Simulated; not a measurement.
All numbers below come from DFT PBE, scalar-relativistic, plane waves, PAW. All cells share a 420 eV cutoff and Γ-centred k meshes spaced at most about 0.3 Å⁻¹ (about 0.25 or finer for metals, 2π included). Spin is collinear in cells that carry moments; the others ran without spin or lost their moments.

Each guess is relaxed in cell and atoms at zero pressure, on a coarse mesh first where it starts far from rest and then on a converged one. The steps can't lower the symmetry of the start, but it can rise. Energies are static (0 K, no zero-point motion).

Two unrelaxed guesses for LiReS₃:

A. (collinear spin from parallel moments)

Space group Pm-3m (No. 221). a = 4.627 Å, b = 4.627 Å, c = 4.627 Å, α = 90.00°, β = 90.00°, γ = 90.00°
| atom | site | symmetry | x | y | z |
| --- | --- | --- | --- | --- | --- |
| Li | 1a | m-3m | 0.0000 | 0.0000 | 0.0000 |
| Re | 1b | m-3m | 0.5000 | 0.5000 | 0.5000 |
| S | 3d | 4/mm.m | 0.5000 | 0.0000 | 0.0000 |

B. (collinear spin from parallel moments)

Space group Pm-3m (No. 221). a = 4.640 Å, b = 4.640 Å, c = 4.640 Å, α = 90.00°, β = 90.00°, γ = 90.00°
| atom | site | symmetry | x | y | z |
| --- | --- | --- | --- | --- | --- |
| Li | 1a | m-3m | 0.0000 | 0.0000 | 0.0000 |
| Re | 1b | m-3m | 0.5000 | 0.5000 | 0.5000 |
| S | 3c | 4/mm.m | 0.0000 | 0.5000 | 0.5000 |

Task: Where do they end, and which end is lower?

Result: B ends lower, by 1.18 eV/atom. A: Pm-3m at 19.8 Å³/atom → Pm-3m (cubic perovskite type) at 15.6 Å³/atom; B: Pm-3m at 20.0 Å³/atom → Pm-3m (cubic perovskite type) at 20.5 Å³/atom. Counting S atoms around Li and Re (those within 1.25 times the shortest such distance or 1.15 times the sum of covalent radii; the shortest distance is added where it is long for a bond), the end of A has Li 6, Re 12 from 3.0 Å and the end of B has Li 12 from 3.3 Å, Re 6. End of A. Conventional cell: a = 4.273 Å. Li is surrounded by 6 S at 2.14 Å; around Re lie 12 S at 3.02 Å; S is surrounded by 2 Li at 2.14 Å, 4 Re at 3.02 Å and 8 S at 3.02 Å. End of B. Conventional cell: a = 4.680 Å. Around Li lie 12 S at 3.31 Å (long contacts); Re has 6 S at 2.34 Å; S is surrounded by 2 Re at 2.34 Å, 4 Li at 3.31 Å and 8 S at 3.31 Å.

Ends held by symmetry can be saddle points. These runs have no spin–orbit coupling, which can matter for Re. The magnetic state reached may not be the lowest. Some candidate types were left out of the draw beforehand, so a known form may be missing.
